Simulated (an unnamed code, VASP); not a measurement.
## Two plane-wave programs on PbS2

```xyz
3
Lattice="1.9156 1.1060 5.4057 -1.9156 1.1060 5.4057 0.0000 -2.2120 5.4057" Properties=species:S:1:pos:R:3 pbc="T T T"
Pb    0.0000    0.0000   -0.0201
S     0.0000    0.0000    7.0999
S     0.0000    0.0000    3.7315
```

The cell was built by a generator and needn't be a form met in nature.

Alike in both runs: task single point; functional HSE06; k mesh 4 × 4 × 4; occupations fermi-dirac, width 0.02 eV; no spin polarisation.

|  | VASP | unnamed code |
| --- | --- | --- |
| version | VASP 6.6.1 | unnamed code |
| potentials or method | VASP PAW PBE potentials, release 64 (Pb_d, S) | plane waves, PAW |
| plane-wave cutoff (eV) | 520 | 420 |
| valence electrons in the cell | 26 | 26 |

```tsv
	VASP	unnamed code	unnamed code less VASP
pressure (GPa)	-0.5	-0.4	+0.17
largest component of the traceless stress (GPa)	2.20	2.19	-0.014
rms of the force components (eV/Å)	0.085	0.085	+0.0002
```

Atom by atom the forces differ by 0.000 eV/Å (rms over components). With one functional, cell and mesh, what is left measures potentials, basis and numerics. The unnamed code warned: «filled_band_counts_differ_across_k_points».

Caveats: the k mesh is coarse (spacing up to 0.48 Å⁻¹), so the values aren't converged, least of all with exact exchange; the PAW data sets were made with another functional, which shifts forces and pressure a little (VASP). The runs have no spin-orbit coupling, so splittings on Pb are missing.

Cost of the runs:

- unnamed code: 14 s of wall time on 4 threads (processor not recorded), started by `dft run input.yaml --threads 4 --pin off --max-ram 3686MiB --backend cpu --events-out ev --progress --plain --runs-dir out`.

Each run was timed once on a host shared with other jobs, which can slow it. A time includes anything else that the run computed. The unnamed code was a development build.
